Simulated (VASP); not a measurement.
Here is a VASP 6.6.1 calculation.

The input INCAR:

```
SYSTEM = Sr4Ti3O10
ALGO = Normal
EDIFF = 1E-7
EDIFFG = -0.02
ENCUT = 450
GGA = PE
IBRION = 2
ISIF = 2
ISMEAR = -1
LASPH = .TRUE.
LCHARG = .FALSE.
LREAL = .FALSE.
LWAVE = .FALSE.
NELM = 80
NSW = 60
PREC = Accurate
SIGMA = 0.05
```

Contents of KPOINTS:

```
k-points
0
G
  6 6 1
  0 0 0
```

File POSCAR:

```
Sr4Ti3O10
1.0
    3.9050000000      0.0000000000      0.0000000000
    0.0000000000      3.9050000000      0.0000000000
    0.0000000000      0.0000000000     23.7150000000
Sr O Ti
4 10 3
Direct
    0.0000000000      0.0000000000      0.2530044276
    0.0000000000      0.0000000000      0.4176681425
    0.0000000000      0.0000000000      0.5823318575
    0.0000000000      0.0000000000      0.7469955724
    0.5000000000      0.5000000000      0.2530044276
    0.5000000000      0.0000000000      0.3353362851
    0.0000000000      0.5000000000      0.3353362851
    0.5000000000      0.5000000000      0.4176681425
    0.5000000000      0.0000000000      0.5000000000
    0.0000000000      0.5000000000      0.5000000000
    0.5000000000      0.5000000000      0.5823318575
    0.5000000000      0.0000000000      0.6646637149
    0.0000000000      0.5000000000      0.6646637149
    0.5000000000      0.5000000000      0.7469955724
    0.5000000000      0.5000000000      0.3353362851
    0.5000000000      0.5000000000      0.5000000000
    0.5000000000      0.5000000000      0.6646637149
```

Potentials or basis: VASP PAW PBE potentials, release 64 (Sr_sv, O, Ti_sv).

The run is started by

```bash
$ cat potpaw_PBE.64/Sr_sv/POTCAR potpaw_PBE.64/O/POTCAR potpaw_PBE.64/Ti_sv/POTCAR > POTCAR
$ mpirun -np 1 vasp_std > vasp.out
```

**Question.** What does it give for the band gap on the k mesh?

**Answer.** 1.80 eV, indirect (least direct gap 2.13 eV).

**Question.** Predict the energy gained by relaxing.

**Answer.** 20.0 meV/atom.

The path:
| step | energy change (eV) | largest force (eV/Å) | pressure (GPa) |
| --- | --- | --- | --- |
| 1 | 0.0000 | 1.2710 | 0.04 |
| 2 | -0.2260 | 0.6375 | -0.17 |
| 3 | -0.2670 | 0.6683 | -0.25 |
| 4 | -0.3126 | 0.3082 | -0.06 |
| 5 | -0.3126 | 0.2910 | -0.06 |
| 6 | -0.3278 | 0.2244 | 0.22 |
| 7 | -0.3279 | 0.1862 | 0.20 |
| 8 | -0.3327 | 0.0859 | 0.26 |
| 9 | -0.3328 | 0.0747 | 0.25 |
| 10 | -0.3338 | 0.0614 | 0.21 |
| 11 | -0.3363 | 0.0679 | 0.10 |
| 12 | -0.3385 | 0.1187 | -0.11 |
| 13 | -0.3394 | 0.0746 | -0.17 |
| 14 | -0.3401 | 0.0612 | -0.29 |
| 15 | -0.3401 | 0.0535 | -0.28 |
| 16 | -0.3403 | 0.0201 | -0.29 |
| 17 | -0.3404 | 0.0137 | -0.30 |

Caveat: the cutoff is under 1.25 times the usual one of these potentials, so pressure, stress and relaxed cells hold a basis-set (Pulay) error.

Time and hardware: the PBE relaxation behind this (17 atoms in its input) took 72 min of wall time on one MPI rank of Intel Xeon Platinum 8488C (Sapphire Rapids). The host was shared with other jobs, which can slow a run.
